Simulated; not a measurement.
Theory: DFT PBE, scalar-relativistic, plane waves, PAW. All cells share a 420 eV cutoff and Γ-centred k meshes spaced about 0.3 Å⁻¹ or finer (0.25 for metals, 2π included). No spin polarisation in the final relaxations.

These are static total energies at zero pressure. All come from trial cells, and lower structures may exist.

Task: These unrelaxed guesses for Sc2InSb3 are each relaxed within their symmetry. Order them by the energy at which they end, lowest first.
A.

```
Sc In Sb
1.0
     4.30000    0.00000    0.00000
    -2.15000    3.72391    0.00000
     0.00000    0.00000   10.60000
Sc In Sb
2 1 3
Direct
  0.00000 0.00000 0.48000
  0.66667 0.33333 0.16000
  0.00000 0.00000 0.73000
  0.66667 0.33333 0.64000
  0.00000 0.00000 0.00000
  0.33333 0.66667 0.32000
```

B.

```
Sc In Sb
1.0
    -2.06500    2.06500    8.75000
     2.06500   -2.06500    8.75000
     2.06500    2.06500   -8.75000
Sc In Sb
2 1 3
Cartesian
  0.0000 0.0000 11.6672
  0.0000 0.0000 5.8327
  0.0000 0.0000 0.0000
  0.0000 0.0000 14.5828
  0.0000 0.0000 2.9172
  0.0000 0.0000 8.7500
```

C.

```
Sc In Sb
1.0
    -2.06500    2.92000    6.19500
     2.06500   -2.92000    6.19500
     2.06500    2.92000   -6.19500
Sc In Sb
2 1 3
Direct
  0.66670 0.66670 0.00000
  0.33330 0.33330 0.00000
  0.00000 0.00000 0.00000
  0.50000 0.00000 0.50000
  0.83330 0.33330 0.50000
  0.16670 0.66670 0.50000
```

D.

```
Sc In Sb
1.0
     6.18607    0.00000    0.00000
    -3.09304    5.35730    0.00000
     0.00000    0.00000    4.76198
Sc In Sb
2 1 3
Direct
  0.33333 0.66667 0.00000
  0.66667 0.33333 0.00000
  0.00000 0.00000 0.00000
  0.00000 0.50000 0.50000
  0.50000 0.50000 0.50000
  0.50000 0.00000 0.50000
```

Result: B (ends in I4/mmm, 0 meV/atom), A (ends in P3m1, 19 meV/atom), C (ends in Immm, 46 meV/atom), D (ends in P6/mmm, 109 meV/atom).

These runs have no spin–orbit coupling, which can matter for Sb. The I4/mmm cell has imaginary phonons, to 9i cm⁻¹ on its k mesh, which in a cell without a gap can be an artefact. Without a clear test, and held by symmetry: P3m1, Immm and P6/mmm. Some types were kept out of the candidates beforehand, so the set may lack a known form.

Timing: 8 of the runs behind this (PBE cell relaxation; inputs of 6 atoms) needed 33 s to 6 min of wall time each (median 71 s), on one thread of Arm Neoverse V2. Launch command: `dft run input.yaml --threads 1 --pin off --max-ram 2560MiB --backend cpu --events-out ev --progress --plain --runs-dir out`. The hosts were shared, so the times are rough. The program was a development build.
